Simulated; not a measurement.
## Structures of Zn$_{3}$O: which is lowest?

Plane-wave DFT with scalar-relativistic PAW potentials, cutoff 420 eV, Γ-centred meshes chosen by cell and gap, Gaussian smearing with energies taken to zero width. Every cell was relaxed (cell and atoms) in a run of its own, within the symmetry of its start. Functional: PBE.

Relaxed structures (starts from databases or built by putting these elements on another compound's sites):
A. R-3c, 8 atoms in the computed cell, a = 5.312 Å, c = 13.545 Å; sites (symmetry × multiplicity) Zn .2 × 18, O -3. × 6; start: built
B. Pm-3m, 4 atoms in the computed cell, a = 3.768 Å; sites (symmetry × multiplicity) Zn 4/mm.m × 3, O m-3m × 1; start: built

Task: Rank them by energy. Could pressure change the order?

Result:
| structure | group | E − E(lowest) (meV/atom) | V (Å³/atom) | gap on mesh (eV) |
| --- | --- | --- | --- | --- |
| A | R-3c | 0.0 | 13.79 | 0.00 |
| B | Pm-3m | 352 | 13.37 | 0.00 |

A is lowest, 352 meV/atom under B. B is denser by 0.42 Å³/atom, so pressure favours it: ΔE/ΔV, with ΔE in eV and 1 eV/Å³ = 160.2 GPa, gives about 135 GPa for equal enthalpy if both cells were rigid; at such pressures compression changes ΔV much, so this is a scale only. Other structures may lie lower than all of these, and vibrations aren't counted.

Spin polarisation was left out, and a magnetic state may lie lower.

Cost: of two timed runs behind this (PBE cell relaxation; inputs of 4 to 8 atoms), the shorter took 49 s of wall time and the longer 5.3 min, on one thread of Intel Xeon Platinum 8259CL (Skylake/Cascade Lake). Launch command: `dft run input.yaml --threads 1 --pin off --max-ram 2560MiB --backend cpu --events-out ev --progress --plain --runs-dir out`. The hosts were shared, and the program was a development build.
